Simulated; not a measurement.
Trial structure of SmAuSe3, not yet relaxed:

Space group Pm-3m (No. 221). a = 4.828 Å, b = 4.828 Å, c = 4.828 Å, α = 90.00°, β = 90.00°, γ = 90.00°
```tsv
atom	site	symmetry	x	y	z
Sm	1b	m-3m	0.5000	0.5000	0.5000
Se	3c	4/mm.m	0.5000	0.5000	0.0000
Au	1a	m-3m	0.0000	0.0000	0.0000
```

These are results of an electronic-structure code, DFT PBE, scalar-relativistic, plane waves, PAW, and for the lanthanide a 4f-in-core norm-conserving potential, not measurements. Cutoff 690 eV; k points 4×4×4 on the computed 5-atom cell (Γ-centred); Gaussian smearing, width 0.10 eV; no spin polarisation.

Formation energies are uncorrected and refer to the elements' standard structures at the same level.

Problem. Estimate its pressure, forces and energy as it stands.

Solution. The pressure is 30.1 GPa (it wants to expand), the largest force is 0.00 eV/Å (symmetry fixes the atoms), and the energy is +0.91 eV/atom against the elements. The shortest distance is 2.41 Å.

Problem. Is it a good guess?

Solution. A rough one: relaxing gains about 0.84 eV/atom (the start's value is from the coarse mesh, so the gain is rough) in 11 ionic steps and ends at +0.06 eV/atom on the finer mesh. The symmetry stays Pm-3m (No. 221). The end has the cubic perovskite type. The volume per atom grows by 54.0 %, from 22.5 to 34.7 Å³. The shortest distance goes from 2.41 Å (Sm–Se) to 2.79 Å (Sm–Se). Conventional cell: a = 5.576 Å. Sm is surrounded by 6 Se at 2.79 Å; around Se lie 2 Sm at 2.79 Å, 4 Au at 3.94 Å and 8 Se at 3.94 Å; Au has 12 Se at 3.94 Å (long against covalent radii, as for large ions).

The last run used collinear spin, an 8×8×8 mesh for its 5-atom cell and Gaussian smearing of 0.10 eV. Spin–orbit coupling, which can matter for Au, is left out. The reference form of Se is held partly by dispersion forces, which this level lacks. Another magnetic order may lie lower. The relaxation can't lower the symmetry of the start, and the grade says only how near the guess is to its own end. Symmetry constrained the relaxation, so the result can be a saddle point. Another cell of SmAuSe3 relaxed alike but without spin, in Pm-3m, lies 0.48 eV/atom lower, so this cell isn't the stable form at this level.

The lanthanide is trivalent by construction, without f bands, f moments or other valences. The reference runs of the other elements, and any phases without the lanthanide, used 420 eV, which shifts energies against them by under 10 meV/atom. The lanthanide's reference is the lowest of its hcp, dhcp and fcc cells.

Wall-clock times with 5 atoms in the input, where recorded: PBE single point (3 runs), 15 to 65 s each; PBE cell relaxation (3 runs), 2 to 8.5 min each. They ran on one thread of Arm Neoverse N1. Launch command: `dft run input.yaml --threads 1 --pin off --max-ram 2560MiB --backend cpu --events-out ev --progress --plain --runs-dir out`. Each time covers all that its run computed. The hosts were shared with other jobs. The program was a development build.
